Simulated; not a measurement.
# CaB6-type GdB6

Computed with an electronic-structure code (plane waves, PAW, 420 eV cutoff): PBE+U (U_eff = 6 eV on Gd 4f), scalar-relativistic, collinear spin, Γ-centred 6×6×6 mesh, 0.05 eV Gaussian smearing; PAW files: the program's generated set soft_2.

```xyz
7
Lattice="4.1102 0.0000 0.0000 0.0000 4.1102 0.0000 0.0000 0.0000 4.1102" Properties=species:S:1:pos:R:3 pbc="T T T"
Gd    0.0000    0.0000    0.0000
B     0.8185    2.0551    2.0551
B     3.2916    2.0551    2.0551
B     2.0551    2.0551    0.8185
B     2.0551    2.0551    3.2916
B     2.0551    0.8185    2.0551
B     2.0551    3.2916    2.0551
```

The start was a prototype's sites filled with these elements; the Crystallography Open Database holds the compound in this structure.

Magnetic state: ferromagnetic, site spin moments Gd 7.05 μB.

The run above is the reference. The same cell was run again with other input settings; several of them aren't fit for production, so the rows show the settings' effect and aren't properties of the material.

| keys changed | outcome | ΔE (meV/atom) | P (GPa) | gap on the mesh (eV) | cell moment (μB) | largest force component (eV/Å) | SCF iterations | rough core-seconds | new warnings |
| --- | --- | --- | --- | --- | --- | --- | --- | --- | --- |
| none (reference) | converged | 0.0 | 0.0 | metal | 7.13 | 0.001 | – | – | – |
| scf.eigensolver.kind: "davidson"; scf.occupations.width: 0.05 → null; scf.occupations.method: "gaussian" → "tetrahedron" | converged | -1.4 | 0.0 | metal | 7.10 | 0.012 | 12 | 13 | band table not solved further; tetrahedron derivatives may miss energy slope |
| kpoints.mp_grid.grid: [6, 6, 6] → [9, 9, 9]; hamiltonian.pseudopotentials: {"kind": "nc", "accuracy": "standard"} | refused | – | – | – | – | – | 0 | 0.1 | – |
| accuracy: "low" | converged | 0.0 | 0.0 | metal | 7.13 | 0.001 | 10 | 10 | – |
| scf.occupations.method: "gaussian" → "methfessel_paxton"; scf.mixing.algorithm: "msr1"; scf.mixing.beta: 0.1; scf.mixing.ndim: 2 | converged | 0.0 | 0.0 | metal | 7.13 | 0.001 | 15 | 18 | – |

These changes also left energy (to 0.1 meV/atom), pressure, gap, moment and forces as in the reference: scf.algorithm: "density_mixing".

ΔE is the energy with the smearing extrapolated to zero. It is left out where the change alters the Hamiltonian or the spin treatment. The varied runs start from atomic densities (corrected by the program's trained start where that serves), with the default search for lower states unless a row changes it, while the reference went on from a saved state, so a magnet may end in another state whatever the setting.

Problem. What happens with these changes: accuracy: "low"; hamiltonian.hubbard: {"sites": [{"species": "Gd", "l": "f", "u_eff": 6.0}]} → {"sites": [{"species": "Gd", "l": "f", "u_eff": 6.0}], "double_counting": "fll"}?

Solution. outcome converged, P (GPa) 0.0, gap on the mesh (eV) metal, cell moment (μB) 7.13, largest force component (eV/Å) 0.001, SCF iterations 10, rough core-seconds 10.

Problem. What happens with these changes: hamiltonian.hubbard: {"sites": [{"species": "Gd", "l": "f", "u_eff": 6.0}]} → {"sites": [{"species": "Gd", "l": "f", "u_eff": 3.0}], "double_counting": "fll"}; accuracy: "high"; scf.occupations.width: 0.05 → null; scf.occupations.method: "gaussian" → "tetrahedron_uncorrected"?

Solution. outcome converged, P (GPa) 0.3, gap on the mesh (eV) metal, cell moment (μB) 6.97, largest force component (eV/Å) 0.002, SCF iterations 18, rough core-seconds 15, new warnings band table not solved further.

2 further runs (cut off, refused for memory, with changed atoms or starts, or in doubt) are left out.

Of the reference: For elements this heavy, spin–orbit coupling would shift levels and gaps; it isn't included here. The run wasn't fully tested for a lower electronic state. Site moments are of spin, integrated over atomic spheres. No antiparallel order was tried.

Hardware for the timed runs behind this: 4 threads of Arm Neoverse V1. The hosts were shared, and the program was a development build.
